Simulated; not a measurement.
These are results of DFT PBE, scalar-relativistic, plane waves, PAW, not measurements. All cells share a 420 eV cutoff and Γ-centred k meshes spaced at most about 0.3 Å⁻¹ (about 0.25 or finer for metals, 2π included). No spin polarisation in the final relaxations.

Temperature and zero-point effects are left out. All come from trial cells, and lower structures may exist.

Task: Order these relaxed structures of MgCd₂Se₃ by energy, lowest first, with the energy over the lowest of them.
A.

Space group P-4m2 (No. 115). a = 3.846 Å, b = 3.846 Å, c = 11.544 Å, α = 90.00°, β = 90.00°, γ = 90.00°
| atom | site | symmetry | x | y | z |
| --- | --- | --- | --- | --- | --- |
| Mg | 1b | -4m2 | 0.5000 | 0.5000 | 0.0000 |
| Cd | 2g | 2mm. | 0.5000 | 0.0000 | 0.5968 |
| Se | 2g | 2mm. | 0.5000 | 0.0000 | 0.3534 |
| Se | 1a | -4m2 | 0.0000 | 0.0000 | 0.0000 |

B.

Space group P6/mmm (No. 191). a = 5.292 Å, b = 5.292 Å, c = 5.554 Å, α = 90.00°, β = 90.00°, γ = 120.00°
```
atom  site  symmetry       x       y       z
  Mg    1a     6/mmm  0.0000  0.0000  0.0000
  Cd    2d      -6m2  0.3333  0.6667  0.5000
  Se    2c      -6m2  0.3333  0.6667  0.0000
  Se    1b     6/mmm  0.0000  0.0000  0.5000
```

C.

Space group P-3m1 (No. 164). a = 4.007 Å, b = 4.007 Å, c = 9.814 Å, α = 90.00°, β = 90.00°, γ = 120.00°
| atom | site | symmetry | x | y | z |
| --- | --- | --- | --- | --- | --- |
| Mg | 1a | -3m. | 0.0000 | 0.0000 | 0.0000 |
| Cd | 2d | 3m. | 0.3333 | 0.6667 | 0.6704 |
| Se | 2d | 3m. | 0.3333 | 0.6667 | 0.1576 |
| Se | 1b | -3m. | 0.0000 | 0.0000 | 0.5000 |

D.

Space group Cmmm (No. 65). a = 7.096 Å, b = 11.224 Å, c = 4.258 Å, α = 90.00°, β = 90.00°, γ = 90.00°
```
atom  site  symmetry       x       y       z
  Mg    2b       mmm  0.5000  0.0000  0.0000
  Cd    4f     ..2/m  0.2500  0.2500  0.5000
  Se    4i       m2m  0.5000  0.2144  0.0000
  Se    2d       mmm  0.0000  0.0000  0.5000
```

Result: C (0 meV/atom), A (173 meV/atom), B (332 meV/atom), D (478 meV/atom). Forms: C Mg and Cd ordered on rock salt sites, P-3m1; A P-4m2; B P6/mmm; D Cmmm. Counting Se atoms around Cd and Mg (those within 1.25 times the shortest such distance or 1.15 times the sum of covalent radii, 1.27 where that leaves under three; a plus sign parts nearer from farther groups): C has Mg 6, Cd 6; A has Mg 4, Cd 5; B has Mg 2+6, Cd 2+3; D has Mg 2, Cd 4+2.

Weakly bound directions are ill-defined at this level, which has no dispersion term (P-4m2), and this can change margins and order among such cells. Cells relaxed within their symmetry can be saddle points. Some types were kept out of the candidates beforehand, so the set may lack a known form.

Run times: 4 of the runs behind this (PBE cell relaxation; inputs of 6 atoms) took 3.4 to 12 min of wall time each, on one thread of Intel Xeon at 2.5 GHz (Skylake/Cascade Lake). Launch command: `dft run input.yaml --threads 1 --pin off --max-ram 2560MiB --backend cpu --events-out ev --progress --plain --runs-dir out`. The hosts were shared, so the times are rough. The program was a development build.
